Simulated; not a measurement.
CdO in the zincblende structure, relaxed with r2SCAN: space group F-43m (No. 216), cubic; conventional cell a = 5.071 Å, 16.30 Å³ an atom. Cd has 4 O at 2.20 Å; O has 4 Cd at 2.20 Å. The cell was then strained (x, y and z are the cube axes), with the atoms relaxed again; stress is positive in compression. Simulation only: spin-unpolarised, and no claim that this is the phase found in nature.

- Uniaxial -0.84 % along x, other directions held: r2SCAN's stress changes by +0.98 GPa along the strain and +0.90 GPa across it.
- Isotropic -1.0 % on every length: the pressure changes by +3.49 GPa.
- Epitaxial strain of -1.0 % in the (001) plane: the free normal strain is +1.78 % and the in-plane stress changes by +0.35 GPa.
- In that film r2SCAN's threefold valence top at Γ splits as 2+1 from the top, by 0.070 eV.

Task: Estimate C₁₁, C₁₂ and the bulk modulus from the uniaxial step.

Result: With compression positive, C₁₁ ≈ −Δσ∥/ε = (-0.98)/(-0.0084) = 117 GPa and C₁₂ ≈ (-0.90)/(-0.0084) = 107 GPa; B = (C₁₁ + 2C₁₂)/3 = 110 GPa. A one-sided step carries third-order terms: it reads high by some per cent.

Task: What bulk modulus does the isotropic step give?

Result: Δ ln V = 3 ln(0.9900) = -0.0302, so B ≈ −ΔP/Δ ln V = 116 GPa, against 110 GPa from C₁₁ and C₁₂; one-sided steps of finite size carry third-order terms.

Task: What do the film's normal strain and stress say about the elastic constants?

Result: ε⊥/ε∥ = (+0.0178)/(-0.0100) = -1.78, which linear elasticity sets to −2C₁₂/C₁₁ = -1.84 from the uniaxial step. The biaxial modulus is M = −Δσ/ε∥ = 35 GPa (C₁₁ + C₁₂ − 2C₁₂²/C₁₁ = 27 GPa).

Task: How much elastic energy does the film store, with 16.30 Å³ an atom?

Result: u = M ε∥² = −Δσ ε∥ = -0.35 × (-0.0100) = 0.0035 GPa, and 1 GPa Å³ is 6.2415 meV: 0.36 meV an atom. The total energies of the two runs differ by 0.36 meV an atom.

Task: Extract the shear deformation potential b.

Result: Without spin-orbit coupling the splitting is 3|b| |ε_zz − ε_xx| = 3|b| × 0.0278, so |b| = 0.070/0.0834 = 0.84 eV.

Timing: 4 timed runs behind this (r2SCAN single point; inputs of 2 atoms) took 2.6 to 5.9 s of wall time each, on 2 to 4 threads of AMD EPYC 7R43 (Zen 3), where recorded. Launch command of the longest: `dft run input.yaml --threads 2 --pin off --max-ram 2211MiB --backend cpu --events-out ev --progress --plain --runs-dir out`. Some hosts were shared with other jobs. The program was a development build.
